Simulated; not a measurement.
# Energy ranking of BaSb₃F structures

The calculation used DFT PBE, scalar-relativistic, plane waves, PAW. All cells share a 420 eV cutoff and Γ-centred k meshes spaced at most about 0.3 Å⁻¹ (about 0.25 or finer for metals, 2π included). No spin polarisation.

Energies over the elements count from the elements' standard structures at the same level (F₂ as a molecule), with no fitted energy shifts.

Temperature and zero-point effects are left out. Only the structures computed here compete, so a lower one can exist. For metals, differences of a few meV/atom aren't resolved. Spin–orbit coupling, which can matter for Sb, is left out.

Invented guesses were relaxed alike, and ends that match in structure were merged. ΔE counts from the first row. Coordination counts Ba or Sb atoms around F (for each partner element, those within 1.25 times its shortest distance or 1.15 times the sum of covalent radii, where it is the nearest in units of that sum or under 1.3; the shortest distance is added where it exceeds 1.18 times the sum of covalent radii). The ends were matched against large subsets of the Crystallography Open Database and the Materials Project, so a missing match doesn't prove that a structure is unreported.

```csv
#,reached from,type and space group,atoms,Å³/atom,coordination,ΔE (meV/atom),gap on mesh (eV),in databases
1,"SmGa3Au type (Fmm2), changed on relaxing",I4mm (No. 107),5,30.5,F 4,0,0.00,no match
2,CsHgCl3 type (R3m),R3m (No. 160),5,32.1,F 1,1,0.00,no match
3,TlZnF3 type (P4mm),P4mm (No. 99),5,33.5,F 4 from 3.2 Å,14,0.00,no match
4,random cell,"antiperovskite, Pm-3m (No. 221)",5,27.4,F 6 from 2.6 Å,235,0.00,no match
5,ZrRu3C type (Pm-3m),Pm-3m (No. 221),5,51.6,F 8 from 5.5 Å,1714,0.00,no match
```

The first two are tied within the noise. The first: Space group I4mm (No. 107), tetragonal, a = 4.257 Å, c = 16.806 Å. Around Ba lie 4 F at 3.01 Å and 4 Sb at 3.87 Å; Sb on a site of symmetry 2mm has 6 Sb at 3.01–3.14 Å, 2 F at 3.77 Å and 2 Ba at 3.87 Å; around Sb on a site of symmetry 4mm lie 1 F at 2.99 Å and 4 Sb at 3.14 Å; F is surrounded by 1 Sb at 2.99 Å and 4 Ba at 3.01 Å. Its energy over the elements is −0.93 eV/atom. A negative formation energy is needed for stability but isn't enough: competing phases decide. An observed structure of this formula, if there is one, may be missing.

```
Ba Sb F
1.0
    -2.12831    2.12831    8.40319
     2.12831   -2.12831    8.40319
     2.12831    2.12831   -8.40319
Ba Sb F
1 3 1
Direct
  0.05537 0.05537 0.00000
  0.74785 0.24785 0.50000
  0.24785 0.74785 0.50000
  0.38488 0.38488 0.00000
  0.56277 0.56277 0.00000
```

The second: Space group R3m (No. 160), trigonal, a = 7.704 Å, c = 9.380 Å. Ba has 1 F at 2.35 Å and 12 Sb at 3.81–3.97 Å; around Sb lie 1 F at 2.83 Å, 2 Sb at 2.88 Å, 4 Ba at 3.81–3.97 Å, 4 Sb at 3.96 Å and 1 F at 3.96 Å; around F lie 1 Ba at 2.35 Å and 3 Sb at 2.83 Å. The shortest distance is 2.99 Å (Sb–F) in the first and 2.35 Å (Ba–F) in the second. The first holds Sb–Sb nets (shortest 3.01 Å); the second holds Sb–Sb units of three or more atoms (shortest 2.88 Å). Cells relaxed within their symmetry can be saddle points.
